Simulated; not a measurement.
# TaGa3: a closer look at a trial structure

Aim: for this structure of TaGa3, see whether it has a gap, which orbitals make up the states near it and how charge is shared.

Program: an electronic-structure code. Level of theory: DFT PBE, scalar-relativistic, plane waves, PAW. These are calculated values, not measurements.

1 further run of the same task is left out (set aside as unsound or not needed).

## (1) The starting structure

The structure is hexagonal, space group P6/mmm (No. 191). The conventional cell has a = 4.573 Å, b = 4.573 Å, c = 5.053 Å, α = 90.00°, β = 90.00°, γ = 120.00°. Ta (site symmetry 6/mmm) has 2 Ga at 2.53 Å as nearest neighbours. Ga (site symmetry -6m2) is surrounded by 6 Ga at 2.64 Å. Ga (site symmetry 6/mmm) has 2 Ta at 2.53 Å and 6 Ga at 2.64 Å as nearest neighbours.

As a file:

```cif
data_structure
_symmetry_space_group_name_H-M 'P 1'
_symmetry_Int_Tables_number 1
_cell_length_a 4.5734
_cell_length_b 4.5734
_cell_length_c 5.0532
_cell_angle_alpha 90.000
_cell_angle_beta 90.000
_cell_angle_gamma 120.000
_cell_volume 91.53
loop_
_atom_site_label
_atom_site_type_symbol
_atom_site_fract_x
_atom_site_fract_y
_atom_site_fract_z
_atom_site_occupancy
Ta1 Ta 0.00000 0.00000 0.50000 1
Ga1 Ga 0.33333 0.66667 0.00000 1
Ga2 Ga 0.66667 0.33333 0.00000 1
Ga3 Ga 0.00000 0.00000 0.00000 1
```

It is the end of an earlier relaxation with the same method, from a generated guess; it is a trial structure. At a tolerance of 0.05 Å it has space group P6/mmm (No. 191); it has 22.88 Å³/atom, an uncorrected energy of +1.22 eV/atom over the elements.

## (2) Electronic structure at the relaxed geometry

input.yaml reads:

```yaml
crystal:
  lattice:
    - [4.5733733677, 0.0, 0.0]
    - [-2.2866866838, 3.9606575174, 0.0]
    - [0.0, 0.0, 5.0532196667]
  atoms:
    - { symbol: Ta, position: [0.0, 0.0, 0.5] }
    - { symbol: Ga, position: [0.3333333333, 0.6666666667, 0.0] }
    - { symbol: Ga, position: [0.6666666667, 0.3333333333, 0.0] }
    - { symbol: Ga, position: [0.0, 0.0, 0.0] }
basis:
  ecutwfc: 420
kpoints:
  mp_grid: { grid: [12, 12, 10] }
  band_path:
    path:
      - [[0.0, 0.0, 0.0], [0.5, 0.0, 0.0], [0.33333333, 0.33333333, 0.0], [0.0, 0.0, 0.0], [0.0, 0.0, 0.5], [0.5, 0.0, 0.5], [0.33333333, 0.33333333, 0.5], [0.0, 0.0, 0.5]]
      - [[0.5, 0.0, 0.5], [0.5, 0.0, 0.0]]
      - [[0.33333333, 0.33333333, 0.5], [0.33333333, 0.33333333, 0.0]]
    npoints: 14
hamiltonian:
  xc: pbe
scf:
  occupations: { method: gaussian, width: 0.1 }
  n_extra_bands: 10
output:
  forces: true
  stress: true
  eigenvalues: true
  populations: true
  dos: { projected: true, de: 0.02, nscf_kmesh: { grid: [15, 15, 12] } }
  bader: true
  write_density: true
  write_potential: true
  elf: true
  volumetric_format: npy
```

On the command line:

```
dft run input.yaml --threads 1 --pin off --max-ram 2560MiB --backend cpu --events-out ev --progress --plain --runs-dir out
```

Standard output:

```text
Warning: RAYON_NUM_THREADS=1 ignored (pool sized by the plan → 1); use --threads N
scf.n_extra_bands = 10 over 26 filled bands (N_el = 52.0): the run solves 36 bands
Engine: dft, aarch64-unknown-linux-gnu
Pseudopotentials: kind: paw
Pseudopotential: Ta, paw, valence charge 13, recommended cutoff 420 eV (normal), Ta.paw
Pseudopotential: Ga, paw, valence charge 13, recommended cutoff 420 eV (normal), Ga.paw
Functional definition: PBE
  parameter kappa = 0.804
  parameter beta = 0.06672455060314922
  exchange = pbe_x(kappa = kappa, mu = beta*pi^2/3)
  correlation = pbe_c(beta = beta)
Crystal: 4 atoms, lattice volume = 91.532 Å³
Basis set: ecut = 420 eV, 1847 PW (Γ), exchange–correlation on 64×64×72 points (8 copies of the dense FFT grid, shifted against one another)
Bands: 36, of which v1, the nominal top of the filled ones, is band 26 counted from 1 (25 counted from 0)
Symmetry: 24 space group operations
Space group: P6/mmm (ITA 191), of the structure as read, at distance tolerance 4.5e-5 Å
k-points: 114 of 1440
Non-local potential: Ta, projectors of the file, l = 0: 3, l = 1: 2, l = 2: 2, l = 3: 1
Non-local potential: Ga, projectors of the file, l = 0: 2, l = 1: 2, l = 2: 3, l = 3: 1
PAW form: soft (Blöchl's): semilocal exchange-correlation on the pseudo side does not see the compensation charge
PAW one-centre angular grid: Ta, 590 points (default); XC on 64 Gauss nodes
PAW one-centre angular grid: Ga, 590 points (default); XC on 64 Gauss nodes
Initial density: superposition of atomic densities (neutral atoms: chi_scale 0, normalization atom), corrected by the library's trained network
Initial wavefunctions: pseudopotential atomic-orbital guess
Functional: x = pbe(κ = 0.804, μ = 0.2195149727645171), c = pbe(β = 0.06672455060314922)
SCF iter   1: F=—  HF=-21276.437062 eV  |F-HF|=—  |Δ(HF+E_count)|=         —  Δρ=5.54e-3  dr2=4.94e-2  ethr=1.77e-3  ⟨swp⟩=5.5  Hψ=17991  notcnv=0  defer=67
preconditioner: auto → Kerker (q_TF=auto, 2.483 Å⁻¹)  [metal: Δε(μ)=0.004 eV  Ē_g=14.695 eV  σ=0.100 eV  W_gap=0.02  n_scr=20 (ndim 8)  ℏωp=25.7 eV  f_vac=0.000  D(μ)=4.96/eV (n_scr^D=52)]
SCF iter   2: F=—  HF=-21276.431589 eV  |F-HF|=—  |Δ(HF+E_count)|=   5.47e-3  Δρ=2.93e-3  dr2=1.63e-2  ethr=9.50e-5  ⟨swp⟩=1.0  Hψ=5016  notcnv=0  defer=70
SCF iter   3: F=—  HF=-21276.429716 eV  |F-HF|=—  |Δ(HF+E_count)|=   1.87e-3  Δρ=6.99e-4  dr2=5.64e-4  ethr=3.14e-5  ⟨swp⟩=1.6  Hψ=3872  notcnv=0  defer=70
SCF iter   4: F=—  HF=-21276.429587 eV  |F-HF|=—  |Δ(HF+E_count)|=   1.29e-4  Δρ=3.28e-4  dr2=1.73e-4  ethr=1.08e-6  ⟨swp⟩=2.0  Hψ=6138  notcnv=0  defer=70
SCF iter   5: F=—  HF=-21276.429549 eV  |F-HF|=—  |Δ(HF+E_count)|=   3.71e-5  Δρ=1.60e-4  dr2=5.39e-5  ethr=3.32e-7  ⟨swp⟩=2.8  Hψ=6487  notcnv=0  defer=70
SCF iter   6: F=—  HF=-21276.429540 eV  |F-HF|=—  |Δ(HF+E_count)|=   9.43e-6  Δρ=3.90e-5  dr2=2.97e-6  ethr=1.04e-7  ⟨swp⟩=3.0  Hψ=6489  notcnv=0  defer=70
SCF iter   7: F=—  HF=-21276.429540 eV  |F-HF|=—  |Δ(HF+E_count)|=   5.34e-7  Δρ=1.80e-5  dr2=4.43e-7  ethr=5.70e-9  ⟨swp⟩=2.0  Hψ=6304  notcnv=0  defer=70
SCF iter   8: F=-21276.429539 eV  HF=-21276.429539 eV  |F-HF|=4.94e-9  |Δ(HF+E_count)|=   2.13e-7  Δρ=5.63e-6  dr2=2.40e-8  ethr=1.92e-10  ⟨swp⟩=12.6  Hψ=28868  notcnv=0
SCF 1 converged in 8 iterations: F = -21276.429539 eV  dr2 = 2.40e-8
NSCF: frozen V_eff on 129 k-points
NSCF: frozen V_eff on 189 k-points
SCF converged after 8 iterations
Free energy (F): -21276.429539 eV
Harris-Foulkes:  -21276.429539 eV  (|F-HF|=4.94e-9)
Internal energy: -21276.404351 eV  (E = F + TS)
E sigma→0 (E₀):  -21276.416945 eV
Entropy (-TS):   -0.025189 eV (-6.297 meV/atom)
Fermi energy:    9.237065 eV
--- Per-component energies (eV) ---
  E_band       = -372.683184
  E_kinetic    = 706.645979
  E_local      = -7427.490966  (includes V_loc(G=0)·N_el)
  E_nonlocal   = 1281.267541
  E_hartree    = 3385.203454
  E_xc         = -423.312701
  E_vxc        = -374.277367  (∫ρ·V_xc dr)
  E_paw        = -14352.888901  (= ΣΔE_a)
  E_vpaw       = -1329.231260  (= ΣTr[D̂ρ^β])
  E_aug_tail   = -0.000194  (compensation charges beyond the density's cutoff)
  E_ewald      = -4445.828563
  E_smearing   = -0.025189  (= −TS)
  E_closure    = 0.000000  (closes the sum)
  Σ components = -21276.429539   (vs F -21276.429539, Δ=0.00e0)
--- Forces (eV/Å), atoms counted from 1 ---
  atom   1  Ta    -0.00000000     0.00000000     0.00000000
  atom   2  Ga     0.00000000    -0.00000000     0.00000000
  atom   3  Ga    -0.00000000     0.00000000    -0.00000000
  atom   4  Ga     0.00000000    -0.00000000     0.00000000
  max |Σ_I F_I| component: 4.63e-18 eV/Å
--- Stress (GPa, compression-positive) ---
        0.042602       0.000000       0.000000
        0.000000       0.042602      -0.000000
        0.000000      -0.000000       0.016020
  P = ⅓ Tr σ = 0.0337 GPa (0.337 kbar)
--- Band table (eV; the first three rows and the last of 114) ---
  k-point 0: bands = ["-59.8326", "-26.3593", "-26.3593", "-26.0827", "-6.0729", "-5.9282", "-5.9282", "-5.8485", "-5.8485", "-5.8362", "-5.8362", "-5.7648", "-5.7648", "-5.6671", "-5.6442", "-5.6442", "-5.6017", "-5.5037", "-5.5037", "-1.5492", "6.4339", "6.7328", "7.8883", "8.0300", "8.0300", "8.5067", "8.5067", "8.6581", "9.3892", "9.3892", "10.4575", "10.4575", "13.8622", "14.4338", "15.1350", "17.8584"]
  k-point 1: bands = ["-59.8325", "-26.3593", "-26.3593", "-26.0835", "-6.0723", "-5.9282", "-5.9282", "-5.8486", "-5.8486", "-5.8363", "-5.8363", "-5.7643", "-5.7643", "-5.6670", "-5.6441", "-5.6441", "-5.5943", "-5.5030", "-5.5030", "-1.5104", "6.1422", "6.4981", "8.0728", "8.0728", "8.2473", "8.2473", "8.5008", "8.6759", "9.7405", "9.7405", "10.3713", "10.3713", "13.0405", "14.9392", "15.2638", "17.8401"]
  k-point 2: bands = ["-59.8325", "-26.3593", "-26.3593", "-26.0857", "-6.0706", "-5.9281", "-5.9281", "-5.8489", "-5.8489", "-5.8365", "-5.8365", "-5.7631", "-5.7631", "-5.6666", "-5.6440", "-5.6440", "-5.5749", "-5.5011", "-5.5011", "-1.4032", "5.3027", "6.6864", "7.8635", "7.8635", "8.1994", "8.1994", "8.7238", "9.2694", "10.1354", "10.1354", "10.3923", "10.3923", "12.3141", "14.5135", "16.1020", "17.0390"]
  k-point 113: bands = ["-59.8324", "-26.3623", "-26.3623", "-26.0908", "-6.1624", "-6.1145", "-6.1145", "-5.8831", "-5.8218", "-5.8218", "-5.7147", "-5.7147", "-5.6777", "-5.6094", "-5.5530", "-5.5151", "-5.5151", "-5.4701", "-5.4701", "1.9486", "2.0133", "2.0133", "5.8645", "7.8012", "7.8012", "9.5200", "9.5991", "9.5991", "10.6439", "10.6439", "12.0371", "12.7520", "12.7520", "17.0451", "17.0451", "19.1397"]
--- Löwdin populations: 4 sites ---
  site symbol       q [e]
     0     Ta     12.3240
     1     Ga     13.0995
     2     Ga     13.0995
     3     Ga     13.3406
  spilling = 0.002622 (of n_electrons = 52.000000)
--- Bader charges: 4 sites ---
  site symbol  charge [e]  shift [e]
     0     Ta      0.4843     0.0003
     1     Ga     -0.0077     0.0001
     2     Ga     -0.0077     0.0001
     3     Ga     -0.4689     0.0005
  estimated error of the sums over rays = 3.4e-4 e
```

Wall time 86 s (1 thread of Arm Neoverse V2, shared host); peak memory 0.64 GiB.

Site by site:

| atom | Löwdin electrons | Bader charge (e) | Bader volume (Å³) |
| --- | --- | --- | --- |
| Ta1 | 12.32 | +0.48 | 32.6 |
| Ga2 | 13.10 | -0.01 | 20.6 |
| Ga3 | 13.10 | -0.01 | 20.6 |
| Ga4 | 13.34 | -0.47 | 17.6 |

bands.tsv at the labelled points (eV, zero at the Fermi level; the bands nearest the Fermi level):

```
point  band 23  band 24  band 25  band 26  band 27  band 28  band 29  band 30
    Γ    -1.35    -1.21    -1.21    -0.73    -0.73    -0.58     0.15     0.15
    M    -3.43    -1.60    -0.19    -0.16    -0.03     0.71     0.73     2.18
    K    -1.06    -1.06    -0.03     0.09     0.09     0.42     1.77     2.97
    Γ    -1.35    -1.21    -1.21    -0.73    -0.73    -0.58     0.15     0.15
    A    -1.94    -1.53    -0.73    -0.38    -0.35    -0.35    -0.05    -0.05
    L    -3.68    -2.65    -1.69    -1.25     0.66     0.76     0.79     1.43
    H    -3.37    -1.44    -1.44     0.28     0.36     0.36     1.41     1.41
    A    -1.94    -1.53    -0.73    -0.38    -0.35    -0.35    -0.05    -0.05
    L    -3.68    -2.65    -1.69    -1.25     0.66     0.76     0.79     1.43
    M    -3.43    -1.60    -0.19    -0.16    -0.03     0.71     0.73     2.18
    H    -3.37    -1.44    -1.44     0.28     0.36     0.36     1.41     1.41
    K    -1.06    -1.06    -0.03     0.09     0.09     0.42     1.77     2.97
```

Counts of states by energy window (eV from the Fermi level), total and by projection:

```csv
from,to,total,Ta 6s,Ta 5d,Ga 4s,Ga 4p
-8,-7,0.75,0.01,0.03,0.33,0.37
-7,-6,0.75,0.01,0.04,0.31,0.38
-6,-5,0.81,0.02,0.06,0.29,0.43
-5,-4,1.11,0.08,0.09,0.27,0.64
-4,-3,1.42,0.14,0.17,0.24,0.85
-3,-2,1.44,0.08,0.27,0.29,0.77
-2,-1,2.89,0.06,1.27,0.28,1.22
-1,0,2.88,0.23,1.67,0.30,0.61
0,1,5.65,0.26,4.17,0.43,0.68
1,2,2.05,0.10,0.81,0.27,0.75
2,3,1.63,0.13,0.33,0.17,0.78
3,4,2.89,0.21,0.40,0.26,1.48
4,5,2.11,0.10,0.15,0.20,1.08
```

The solved bands begin to run out at 5.3 eV, so nothing above is shown.

A further 40 or so states lie below the table's range.

Density in a lattice plane of the grid's cell (edges 4.57 and 5.05 Å, at 0.000 of the third edge), which holds Ta and Ga.

Values in e/Å³, 12 rows by 10 columns:
```
 9.03  2.02  0.38  0.20  0.20  0.22  0.20  0.20  0.38  2.02
 0.74  0.50  0.24  0.15  0.13  0.14  0.13  0.15  0.24  0.50
 0.50  0.37  0.20  0.11  0.09  0.08  0.09  0.11  0.20  0.37
 1.66  0.89  0.25  0.10  0.07  0.06  0.07  0.10  0.25  0.89
 4.43  3.15  0.60  0.12  0.06  0.05  0.06  0.12  0.60  3.15
 3.08  4.17  1.01  0.13  0.06  0.05  0.06  0.13  1.01  4.17
 4.43  3.15  0.60  0.12  0.06  0.05  0.06  0.12  0.60  3.15
 1.66  0.89  0.25  0.10  0.07  0.06  0.07  0.10  0.25  0.89
 0.50  0.37  0.20  0.11  0.09  0.08  0.09  0.11  0.20  0.37
 0.74  0.50  0.24  0.15  0.13  0.14  0.13  0.15  0.24  0.50
 9.03  2.02  0.38  0.20  0.20  0.22  0.20  0.20  0.38  2.02
52.06  7.43  0.50  0.23  0.25  0.27  0.25  0.23  0.50  7.43
```
Columns run along the first of these edges and rows up along the second, over one cell in 10 and 12 even steps from the bottom left corner. Atoms in the plane (fractional): Ta at (0.00, 0.50), Ga at (0.00, 0.00).

ELF in the same plane.

Ten even steps from '0' (0.00) to '9' (0.73):
```
0012344555555555443210
1123444444555444444321
4444555444444444555444
6666654433333334456666
6655544333333333445556
5543333333222333333345
9864222233222332222468
8997422233333332224799
3589732233333332237985
0279842233333332248972
3589732233333332237985
8997422233333332224799
9864222233222332222468
5543333333222333333345
6655544333333333445556
6666654433333334456666
4444555444444444555444
1123444444555444444321
0012344555555555443210
6102334555555555433201
```
Columns run along the first of these edges and rows up along the second, over one cell in 22 and 20 even steps from the bottom left corner. Atoms in the plane (fractional): Ta at (0.00, 0.50), Ga at (0.00, 0.00).

Both are smooth fields of the valence electrons: close to the nuclei they are not physical.

Maxima of ELF outside the ion cores: 0.51 on the Ga–Ta line, 1.2 Å from Ga.

## (3) The same system, input altered

input.yaml reads:

```yaml
crystal:
  lattice:
    - [4.5733733677, 0.0, 0.0]
    - [-2.2866866838, 3.9606575174, 0.0]
    - [0.0, 0.0, 5.0532196667]
  atoms:
    - { symbol: Ta, position: [0.0, 0.0, 0.5] }
    - { symbol: Ga, position: [0.3333333333, 0.6666666667, 0.0] }
    - { symbol: Ga, position: [0.6666666667, 0.3333333333, 0.0] }
    - { symbol: Ga, position: [0.0, 0.0, 0.0] }
basis:
  ecutwfc: 420
kpoints:
  mp_grid: { grid: [12, 12, 10] }
hamiltonian:
  xc: pbe
scf:
  occupations: { method: gaussian, width: 0.1 }
  max_iter: 3
output:
  forces: true
  eigenvalues: true
  stress: true
```

On the command line:

```
dft run input.yaml --threads 1 --pin off --max-ram 2560MiB --backend cpu --events-out ev --progress --plain --runs-dir out
```

Standard output:

```text
Warning: RAYON_NUM_THREADS=1 ignored (pool sized by the plan → 1); use --threads N
Engine: dft, aarch64-unknown-linux-gnu
Pseudopotentials: kind: paw
Pseudopotential: Ta, paw, valence charge 13, recommended cutoff 420 eV (normal), Ta.paw
Pseudopotential: Ga, paw, valence charge 13, recommended cutoff 420 eV (normal), Ga.paw
Functional definition: PBE
  parameter kappa = 0.804
  parameter beta = 0.06672455060314922
  exchange = pbe_x(kappa = kappa, mu = beta*pi^2/3)
  correlation = pbe_c(beta = beta)
Crystal: 4 atoms, lattice volume = 91.532 Å³
Basis set: ecut = 420 eV, 1847 PW (Γ), exchange–correlation on 64×64×72 points (8 copies of the dense FFT grid, shifted against one another)
Bands: 32, of which v1, the nominal top of the filled ones, is band 26 counted from 1 (25 counted from 0)
Symmetry: 24 space group operations
Space group: P6/mmm (ITA 191), of the structure as read, at distance tolerance 4.5e-5 Å
k-points: 114 of 1440
Non-local potential: Ta, projectors of the file, l = 0: 3, l = 1: 2, l = 2: 2, l = 3: 1
Non-local potential: Ga, projectors of the file, l = 0: 2, l = 1: 2, l = 2: 3, l = 3: 1
PAW form: soft (Blöchl's): semilocal exchange-correlation on the pseudo side does not see the compensation charge
PAW one-centre angular grid: Ta, 590 points (default); XC on 64 Gauss nodes
PAW one-centre angular grid: Ga, 590 points (default); XC on 64 Gauss nodes
Initial density: superposition of atomic densities (neutral atoms: chi_scale 0, normalization atom), corrected by the library's trained network
Initial wavefunctions: pseudopotential atomic-orbital guess
Functional: x = pbe(κ = 0.804, μ = 0.2195149727645171), c = pbe(β = 0.06672455060314922)
SCF iter   1: F=—  HF=-21276.437074 eV  |F-HF|=—  |Δ(HF+E_count)|=         —  Δρ=5.58e-3  dr2=5.05e-2  ethr=1.77e-3  ⟨swp⟩=4.1  Hψ=35070  notcnv=0
preconditioner: auto → Kerker (q_TF=auto, 2.483 Å⁻¹)  [metal: Δε(μ)=0.004 eV  Ē_g=13.076 eV  σ=0.100 eV  W_gap=0.02  n_scr=20 (ndim 8)  ℏωp=25.7 eV  f_vac=0.000  D(μ)=4.96/eV (n_scr^D=52)]
SCF iter   2: F=—  HF=-21276.431410 eV  |F-HF|=—  |Δ(HF+E_count)|=   5.66e-3  Δρ=2.84e-3  dr2=1.49e-2  ethr=9.71e-5  ⟨swp⟩=3.1  Hψ=19692  notcnv=0
SCF iter   3: F=—  HF=-21276.429677 eV  |F-HF|=—  |Δ(HF+E_count)|=   1.73e-3  Δρ=6.44e-4  dr2=5.15e-4  ethr=2.86e-5  ⟨swp⟩=3.0  Hψ=19832  notcnv=0
Error: did not converge after 3 iterations: dr2 = 5.15e-4 (threshold 1.00e-7), under the density mixer `msr1`, which `scf.mixing.algorithm: auto` chose by the deck's other keys (type `scf.mixing.algorithm: msr1` to keep it); raise `scf.max_iter`, which need not help a stalled SCF, or adjust the mixing (`scf.mixing`) or, under a smearing, its width (`scf.occupations.width`, in either direction: another width is another result); this SCF holds its density and magnetisation to the symmetry operations that it keeps, and cannot end on a state that breaks one of them: if the state sought breaks one, re-run with `crystal.symmetry.detect: false`, without `crystal.symmetry.time_reversal: true`, on a non-collinear deck whose state breaks time reversal, with `crystal.symmetry.time_reversal: false` beside it (there exact exchange or a DFT+U term alone can polarise the run; a magnetic state wants starting moments), where the deck allows it (that run may end on another state, and need not converge either); this run sums exchange and correlation on more points than the dense box has (`basis.xc_grid`), where a deck that converges on the dense box may not converge: try another level (where the key is left out runs that use forces, runs that use the stress, dielectric runs by a finite field, finite-displacement phonons, runs of phonons.displacement_patterns under a GGA or a meta-GGA, phonons by method: dfpt, dielectric runs by the response, runs on support functions, runs on PAW files under a meta-GGA or a hybrid on one, runs at kind: all_electron or under a hybrid on a GGA, runs under a text's formulas of a gradient, and runs on PAW files that evaluate rPW86 or Becke's exchange or LYP's correlation can take a finer level, which can go by the root key accuracy; a number is taken as typed), or, where it is served, `1`, the dense box, on which forces and the stress change with where the atoms sit on the grid; a lower level also moves a field's Born charges, by the response (dielectric, § Limitations, in the input reference) or by a finite field; under a meta-GGA, try another mixer (`scf.mixing.algorithm: anderson` or `broyden`); mind that the stability of the state on which such a run converges can go unchecked at the default of `scf.lower_state_search`; see `basis.xc_grid`, Limitations — the other mixer that `auto` picks from is left to try (`scf.mixing.algorithm: broyden`); it can need more iterations, either can converge an SCF that the other leaves open, and the two can end on different states; the input reference at `scf.mixing.algorithm` says more, and from which start to try it
```

It took 15 s on 1 thread of Arm Neoverse V2, shared host; peak memory 0.48 GiB.

Convergence of the two runs. The quantity is the density residual dr2, in eV.

| cycle | this run | step 2 |
| --- | --- | --- |
| 1 | 0.0505 | 0.0494 |
| 2 | 0.0149 | 0.0163 |
| 3 | 5.2e-4 | 5.6e-4 |
| 4 | - | 1.7e-4 |
| 5 | - | 5.4e-5 |
| 6 | - | 3.0e-6 |
| 7 | - | 4.4e-7 |
| 8 | - | 2.4e-8 |

## (4) What went wrong

No self-consistency after 3 cycles. The density residual dr2 fell from 0.0505 to 5.2e-4 eV (threshold 1.0e-7) and was still falling. Nothing that it prints is a result.

Look at the input: scf.max_iter is 3. The run was allowed too few self-consistency cycles to reach its threshold.

Fix: delete scf.max_iter (the default then holds).

## (5) Outcome

```
                 quantity                          value
                      gap                   none (metal)
states at the Fermi level           4.73 per eV per cell
            Bader charges  Ta +0.48, Ga -0.47 to -0.01 e
```

**Reading.** It comes out metallic. Of the projected weight within 0.25 eV of the Fermi level, the largest part is Ta 5d (68 %) and Ga 4p (14 %). Bader charges reach 0.5 e, so charge transfer in this metal is moderate. Spin-orbit coupling is left out, which matters for the bands of Ta.
